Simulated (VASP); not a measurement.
**AlAs (strained wurtzite): one PBE single-point calculation in two programs**

```yaml
crystal:
  lattice:
    - [3.92684, 0.00000, 0.00000]
    - [-1.96342, 3.40074, 0.00000]
    - [0.00000, 0.00000, 6.64748]
  atoms:
    - { symbol: Al, position: [0.33333, 0.66667, 0.00252] }
    - { symbol: Al, position: [0.66667, 0.33333, 0.50252] }
    - { symbol: As, position: [0.33333, 0.66667, 0.37248] }
    - { symbol: As, position: [0.66667, 0.33333, 0.87248] }
```

The two codes use different PAW datasets and cutoffs. VASP's cell holds 16 valence electrons and the unnamed code's 36. The unnamed code's stress includes a Pulay correction; VASP's doesn't.

Cutoffs: 520 eV in VASP, 420 eV in the unnamed code. k meshes: 12×12×4 and 12×12×4.

```csv
,VASP,unnamed code
gap between bands v and c,1.55 eV,1.56 eV
least direct gap,2.03 eV,2.03 eV
pressure,4.5 GPa,4.3 GPa
largest force,0.02 eV/Å,0.02 eV/Å
```

Band v is the last that the valence electrons fill when counted band by band, and c is the next. Levels in eV from the top of v, the unnamed code:

```
point    v−1      v     c   c+1
    Γ   0.00   0.00  2.03  2.10
    M  -2.25  -0.99  1.80  2.97
    K  -2.81  -2.69  1.95  5.67
    A  -0.50  -0.50  2.81  2.81
    L  -1.73  -1.73  1.82  1.82
    H  -1.55  -1.55  2.53  2.53
```

VASP:

```
point    v−1      v     c   c+1
    Γ   0.00   0.00  2.03  2.09
    M  -2.26  -0.99  1.78  2.96
    K  -2.82  -2.70  1.93  5.67
    A  -0.51  -0.51  2.81  2.81
    L  -1.74  -1.74  1.81  1.81
    H  -1.56  -1.56  2.52  2.52
```

Forces (eV/Å), VASP:

| atom | Fx | Fy | Fz |
| --- | --- | --- | --- |
| Al | 0.000 | 0.000 | 0.020 |
| Al | 0.000 | 0.000 | 0.020 |
| As | 0.000 | 0.000 | -0.020 |
| As | 0.000 | 0.000 | -0.020 |

unnamed code:

| atom | Fx | Fy | Fz |
| --- | --- | --- | --- |
| Al | 0.000 | 0.000 | 0.017 |
| Al | 0.000 | 0.000 | 0.017 |
| As | 0.000 | 0.000 | -0.017 |
| As | 0.000 | 0.000 | -0.017 |

The PBE single point behind this (4 atoms in its input) took 69 s (wall time) on one MPI rank of Intel Xeon Platinum 8488C. The command was `mpirun -np 1 vasp_std`. The host was shared with other jobs.
